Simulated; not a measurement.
Relaxed bulk HfB, space group Fm-3m (No. 225):

```xyz
2
Lattice="0.0000 2.4169 2.4169 2.4169 0.0000 2.4169 2.4169 2.4169 0.0000" Properties=species:S:1:pos:R:3 pbc="T T T"
Hf    2.4169    2.4169    2.4169
B     0.0000    0.0000    0.0000
```

Miller indices refer to the conventional cell of Fm-3m (No. 225), a = 4.834 Å, b = 4.834 Å, c = 4.834 Å, α = 90.00°, β = 90.00°, γ = 90.00°.

The (100) slab of 5 planes, 9.7 Å thick with 15 Å of vacuum as cut; outer planes HfB (top) and HfB (bottom).

All numbers below come from DFT PBE, scalar-relativistic, plane waves, PAW. Cutoff 420 eV; k points 10×10×1 on the computed 10-atom cell (Γ-centred); Gaussian smearing, width 0.10 eV; no spin polarisation. The cell repeats along c with a dipole correction in the vacuum.

With the atoms at the bulk's places:

```yaml
Surface_energy_mean_of_both_faces: 1.97 J/m²
Work_function: 4.31 eV
```

(1) What changes when all atoms relax?

Slabs this thin can still miss converged surface energies by a few hundredths of a J/m² and work functions by about a tenth of an eV.

Spin-orbit coupling is left out, which matters for the bands of heavy elements. The rocksalt structure is a prototype's; whether HfB takes it wasn't checked.

Answers

(1) The energy falls by 0.013 J/m² a face, and the largest move is 0.05 Å.

- Surface energy (mean of both faces): 1.96 J/m²
- Work function: 4.41 eV

```tsv
plane (bottom to top)	atoms	spacing to next, bulk (Å)	relaxed (Å)	change (%)	rumpling (Å)
1	HfB	2.417	2.399	-0.7	0.038
2	HfB	2.417	2.409	-0.3	0.035
3	HfB	2.417	2.409	-0.3	0.000
4	HfB	2.417	2.399	-0.7	0.035
5	HfB				0.038
```

Worked out: the slab's 10 atoms lie 2.856 eV above the same atoms in the bulk. Shared over two faces of 11.68 Å² this is 122.2 meV/Å², and 1 eV/Å² is 16.02 J/m², which gives 1.96 J/m². The cut crosses 2 bonds a cell (neighbours within 10 % of the shortest distances), so each costs 1.43 eV on this count. The top plane, flat in the bulk, buckles with B 0.04 Å above Hf.

Relaxation barely changes the cost of the HfB (100) surface: the surface energy goes from 1.97 to 1.96 J/m², so nearly all of it comes from cutting bonds. This fits a rocksalt (100) cut, whose planes each contain both elements in equal number and whose surface atoms lose only one of six nearest neighbours. The outer spacing contracts by 0.7 % while B ends up above Hf, so the metal atom moves inward more than boron does. The same buckling probably explains the rise in work function from 4.31 to 4.41 eV, since boron, the more electronegative partner, should carry excess electrons, and moving it outward relative to Hf strengthens the surface dipole. The 1.43 eV per cut bond is an average cleavage cost rather than an intrinsic Hf–B bond energy, because the cut also disrupts Hf–Hf interactions and the remaining bonds readjust. With only one orientation computed, the results don't establish (100) as the preferred facet.

Wall times, where recorded: PBE cell relaxation (2 atoms), 9.6 s; PBE single point (2 runs, 2 to 10 atoms), 5.8 to 25 s each; PBE relaxation (10 atoms), 2.7 min. They ran on 2 threads of Arm Neoverse V1. Launch command: `dft run input.yaml --threads 2 --pin off --max-ram 5632MiB --backend cpu --events-out ev --progress --plain --runs-dir out`. This isn't a like-for-like benchmark. The hosts were shared, so the times are rough. The program was a development build.
